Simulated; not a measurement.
The calculation used an electronic-structure code, DFT PBE, scalar-relativistic, plane waves, PAW. All cells share a 420 eV cutoff and Γ-centred k meshes spaced at most about 0.3 Å⁻¹ (about 0.25 or finer for metals, 2π included). No spin polarisation.

Temperature and zero-point effects are left out.

Problem. Order these relaxed structures of Ta2Mo by energy, lowest first, with the energy over the lowest of them.
A.

```
Ta Mo
1.0
     0.00000    3.80015    3.80015
     3.80015    0.00000    3.80015
     3.80015    3.80015    0.00000
Ta Mo
4 2
Direct
  0.62500 0.62500 0.12500
  0.62500 0.12500 0.62500
  0.62500 0.62500 0.62500
  0.12500 0.62500 0.62500
  0.25000 0.25000 0.25000
  0.00000 0.00000 0.00000
```

B.

```
Ta Mo
1.0
    -1.62189    1.62189    4.93610
     1.62189   -1.62189    4.93610
     1.62189    1.62189   -4.93610
Ta Mo
2 1
Direct
  0.65962 0.65962 0.00000
  0.34038 0.34038 0.00000
  0.00000 0.00000 0.00000
```

C.

```
Ta Mo
1.0
     4.37700    0.00000    0.00000
     0.00000    4.37700    0.00000
     0.00000    0.00000    3.17219
Ta Mo
2 1
Direct
  0.00000 0.50000 0.50000
  0.50000 0.00000 0.50000
  0.00000 0.00000 0.00000
```

Solution. B (0 meV/atom), A (541 meV/atom), C (824 meV/atom). Forms: B I4/mmm; A cubic Laves (C15) type, Fd-3m; C P4/mmm. Counting all near atoms (those within 1.25 times the shortest distance at each site; a plus sign parts nearer from farther groups): B has Ta 14, Mo 8+6; A has Ta 6+6, Mo 16; C has Ta 4+6, Mo 8+2. All come from invented guesses.

These runs have no spin–orbit coupling, which can matter for Ta. Cells relaxed within their symmetry can be saddle points. Some structure types and database cells were kept out of the candidates from the start, so a known form may be missing.
